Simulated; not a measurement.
An input:

```yaml
crystal:
  lattice:
    - [4.4205412022, 0.0, 0.0]
    - [0.0, 4.4205412022, 0.0]
    - [0.0, 0.0, 4.4205412022]
  atoms:
    - { symbol: Mn, position: [0.0, 0.0, 1.0] }
    - { symbol: Mn, position: [0.5, 0.5, 0.5] }
    - { symbol: Mn, position: [0.25, 0.0, 0.5] }
    - { symbol: Mn, position: [0.75, 0.0, 0.5] }
    - { symbol: Mn, position: [0.5, 0.25, 1.0] }
    - { symbol: Mn, position: [0.5, 0.75, 1.0] }
    - { symbol: Mn, position: [1.0, 0.5, 0.25] }
    - { symbol: Mn, position: [1.0, 0.5, 0.75] }
hamiltonian:
  xc: pbe
  pseudopotentials:
    kind: paw
    paw:
      Mn: "pseudopotentials/Mn.paw"
basis:
  ecutwfc: 420
  fft_grid_basis: typed
kpoints:
  mp_grid: { grid: [8, 8, 8], shift: [0, 0, 0] }
magnetization:
  spin_polarized: false
scf:
  occupations: { method: fermi_dirac, width: 0.1 }
```

and its output:

```
Engine: dft, x86_64-unknown-linux-gnu
Pseudopotentials: kind: paw
Pseudopotential: Mn, paw, valence charge 15, recommended cutoff 420 eV (normal) 
Functional definition: PBE
  parameter kappa = 0.804
  parameter beta = 0.06672455060314922
  exchange = pbe_x(kappa = kappa, mu = beta*pi^2/3)
  correlation = pbe_c(beta = beta)
Crystal: 8 atoms, lattice volume = 86.383 Å³
Basis set: ecut = 420 eV, 1743 PW (Γ)
Bands: 72, of which v1, the nominal top of the filled ones, is band 60 counted from 1 (59 counted from 0)
Symmetry: 48 space group operations
Space group: Pm-3n (ITA 223), of the structure as read, at distance tolerance 4.4e-5 Å
k-points: 35 of 512
Non-local potential: Mn, projectors of the file, l = 0: 3, l = 1: 2, l = 2: 3, l = 3: 1
PAW form: soft (Blöchl's): semilocal exchange-correlation on the pseudo side does not see the compensation charge
PAW one-centre angular grid: Mn, 590 points (default); XC on 64 Gauss nodes
Initial density: superposition of atomic densities (neutral atoms: chi_scale 0, normalization atom), corrected by the library's trained network
Initial wavefunctions: pseudopotential atomic-orbital guess
Functional: x = pbe(κ = 0.804, μ = 0.2195149727645171), c = pbe(β = 0.06672455060314922)
SCF iter   1: F=—  HF=-31190.518358 eV  |F-HF|=—  |Δ(HF+E_count)|=         —  Δρ=9.48e-3  dr2=6.99e-2  ethr=1.77e-3  ⟨swp⟩=4.3  Hψ=7606  notcnv=0
SCF iter   2: F=—  HF=-31190.512316 eV  |F-HF|=—  |Δ(HF+E_count)|=   6.04e-3  Δρ=3.91e-3  dr2=1.35e-2  ethr=5.82e-5  ⟨swp⟩=2.0  Hψ=3176  notcnv=0
SCF iter   3: F=—  HF=-31190.511656 eV  |F-HF|=—  |Δ(HF+E_count)|=   6.60e-4  Δρ=5.89e-4  dr2=2.61e-4  ethr=1.13e-5  ⟨swp⟩=1.3  Hψ=2589  notcnv=0
SCF iter   4: F=—  HF=-31190.511640 eV  |F-HF|=—  |Δ(HF+E_count)|=   1.58e-5  Δρ=2.40e-4  dr2=2.92e-5  ethr=2.17e-7  ⟨swp⟩=2.0  Hψ=4162  notcnv=0
SCF iter   5: F=—  HF=-31190.511631 eV  |F-HF|=—  |Δ(HF+E_count)|=   9.26e-6  Δρ=1.30e-4  dr2=9.26e-6  ethr=2.43e-8  ⟨swp⟩=2.0  Hψ=4474  notcnv=0
SCF iter   6: F=—  HF=-31190.511628 eV  |F-HF|=—  |Δ(HF+E_count)|=   3.08e-6  Δρ=3.31e-5  dr2=9.76e-7  ethr=7.72e-9  ⟨swp⟩=2.4  Hψ=4932  notcnv=0
SCF iter   7: F=-31190.511628 eV  HF=-31190.511628 eV  |F-HF|=7.33e-9  |Δ(HF+E_count)|=   4.01e-8  Δρ=6.23e-6  dr2=1.97e-8  ethr=8.33e-11  ⟨swp⟩=2.0  Hψ=7561  notcnv=0
SCF 1 converged in 7 iterations: F = -31190.511628 eV  dr2 = 1.97e-8
SCF converged after 7 iterations
Free energy (F): -31190.511628 eV
Harris-Foulkes:  -31190.511628 eV  (|F-HF|=7.33e-9)
Internal energy: -31190.050786 eV  (E = F + TS)
E sigma→0 (E₀):  -31190.281207 eV
Entropy (-TS):   -0.460842 eV (-57.605 meV/atom)
Fermi energy:    20.424664 eV
--- Per-component energies (eV) ---
  E_band       = -1276.325429
  E_kinetic    = 2467.766788
  E_local      = -12605.568836  (includes V_loc(G=0)·N_el)
  E_nonlocal   = 1891.210234
  E_hartree    = 5249.520445
  E_xc         = -926.744945
  E_vxc        = -1187.732072  (∫ρ·V_xc dr)
  E_paw        = -10369.547295  (= ΣΔE_a)
  E_vpaw       = -2341.043135  (= ΣTr[D̂ρ^β])
  E_aug_tail   = -0.000077  (compensation charges beyond the density's cutoff)
  E_ewald      = -16896.687099
  E_smearing   = -0.460842  (= −TS)
  E_closure    = -0.000000  (closes the sum)
  Σ components = -31190.511628   (vs F -31190.511628, Δ=0.00e0)
```

Run time: the run behind this (8 atoms in its input) needed 8.8 s (wall time) on 2 threads (processor not recorded). The program was a development build.
